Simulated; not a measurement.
**LaAs (rocksalt structure)**

Method: PBE with spin–orbit coupling; two-component spinors; PAW, 420 eV, Γ-centred 10×10×10 mesh, 0.05 eV Gaussian smearing. The datasets are the program's generated set soft_2.

```
La As
1.0
     0.00000    3.09660    3.09660
     3.09660    0.00000    3.09660
     3.09660    3.09660    0.00000
La As
1 1
Direct
  0.50000 0.50000 0.50000
  0.00000 0.00000 0.00000
```

The start was a prototype's sites filled with these elements; the Crystallography Open Database holds the compound in this structure.

The cell is relaxed to zero pressure at this level.

The cell has space group Fm-3m (read at 0.01 Å). In it the stress is 0.00, 0.00, 0.00, 0.00, 0.00, 0.00 GPa and the largest force component 0.000 eV/Å. Each change below starts from this cell, without further relaxation. Stress is in GPa, positive in compression, in the order xx, yy, zz, yz, xz, xy; energies are counted from the cell above and are free energies with the smearing's entropy, which match forces and stress in a metal.

What happens when atom 2 (As) is moved by 0.20 Å along x?

The energy changes by 60.8 meV per cell, and the force on it along the shift is -0.696 eV/Å (−F/u = 3.48 eV/Å²). Stress: 2.48, -0.30, -0.30, 0.00, 0.00, 0.00.
```
atom  Fx (eV/Å)     Fy     Fz
 La1      0.696  0.000  0.000
 As2     -0.696  0.000  0.000
```
In a harmonic crystal the energy would rise by −½F·u = ½ × 3.48 × 0.20² eV = 69.6 meV, close to the run's value; the rest is anharmonic or numerical.

A single strain component, atoms carried along, gave the stress -3.70, -0.66, -0.66, 0.00, 0.00, 0.00. Which component, and about how large?

An engineering strain of 3 % in xx; the energy changes by 21.9 meV per cell.

Run times: 3 timed runs behind this (inputs of 2 atoms) took 21 to 43 s of wall time each, on 4 threads of AMD EPYC (Zen 3). Launch command: `dft run input.yaml --threads 4 --pin off --max-ram 8192MiB --backend cpu --events-out ev --progress --plain --runs-dir out`. The hosts were shared with other jobs. The program was a development build.
